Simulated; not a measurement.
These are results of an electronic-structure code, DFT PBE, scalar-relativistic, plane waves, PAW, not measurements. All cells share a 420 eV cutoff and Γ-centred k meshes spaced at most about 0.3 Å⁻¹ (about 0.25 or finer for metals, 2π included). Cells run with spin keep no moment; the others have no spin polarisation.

Each guess is relaxed in cell and atoms at zero pressure, on a coarse mesh first where it starts far from rest and then on a converged one. The steps can't lower the symmetry of the start, but it can rise. Energies are static (0 K, no zero-point motion).

Two unrelaxed guesses for IrF:

Guess 1. (collinear spin from parallel moments)

```cif
data_structure
_symmetry_space_group_name_H-M 'P6/mmm'
_symmetry_Int_Tables_number 191
_cell_length_a 3.1753
_cell_length_b 3.1753
_cell_length_c 2.8869
_cell_angle_alpha 90.000
_cell_angle_beta 90.000
_cell_angle_gamma 120.000
_cell_volume 25.21
loop_
_atom_site_label
_atom_site_type_symbol
_atom_site_symmetry_multiplicity
_atom_site_Wyckoff_symbol
_atom_site_fract_x
_atom_site_fract_y
_atom_site_fract_z
_atom_site_occupancy
Ir1 Ir 1 b 0.00000 0.00000 0.50000 1
F1 F 1 a 0.00000 0.00000 0.00000 1
```

Guess 2. (collinear spin from parallel moments)

```cif
data_structure
_symmetry_space_group_name_H-M 'P-6m2'
_symmetry_Int_Tables_number 187
_cell_length_a 2.6038
_cell_length_b 2.6038
_cell_length_c 4.4155
_cell_angle_alpha 90.000
_cell_angle_beta 90.000
_cell_angle_gamma 120.000
_cell_volume 25.93
loop_
_atom_site_label
_atom_site_type_symbol
_atom_site_symmetry_multiplicity
_atom_site_Wyckoff_symbol
_atom_site_fract_x
_atom_site_fract_y
_atom_site_fract_z
_atom_site_occupancy
Ir1 Ir 1 e 0.66667 0.33333 0.00000 1
F1 F 1 b 0.00000 0.00000 0.50000 1
```

**Question.** Which guess leads to the lower structure, and by how much?

**Answer.** Guess 1 ends lower, by 0.73 eV/atom. Guess 1: P6/mmm at 12.6 Å³/atom → P6/mmm at 12.8 Å³/atom; Guess 2: P-6m2 at 13.0 Å³/atom → P-6m2 at 12.6 Å³/atom. Counting F atoms around Ir (those within 1.25 times the shortest such distance or 1.15 times the sum of covalent radii; the shortest distance is added where it is long for a bond), the end of guess 1 has Ir 2 and the end of guess 2 has Ir 6 from 2.6 Å. End of guess 1. Conventional cell: a = 2.706 Å, c = 4.026 Å. Ir is surrounded by 2 F at 2.01 Å; F is surrounded by 2 Ir at 2.01 Å. End of guess 2. Conventional cell: a = 2.644 Å, c = 4.149 Å. Ir has 6 F at 2.58 Å and 6 Ir at 2.64 Å; F is surrounded by 6 Ir at 2.58 Å and 6 F at 2.64 Å.

Ends held by symmetry can be saddle points. These runs have no spin–orbit coupling, which can matter for Ir.
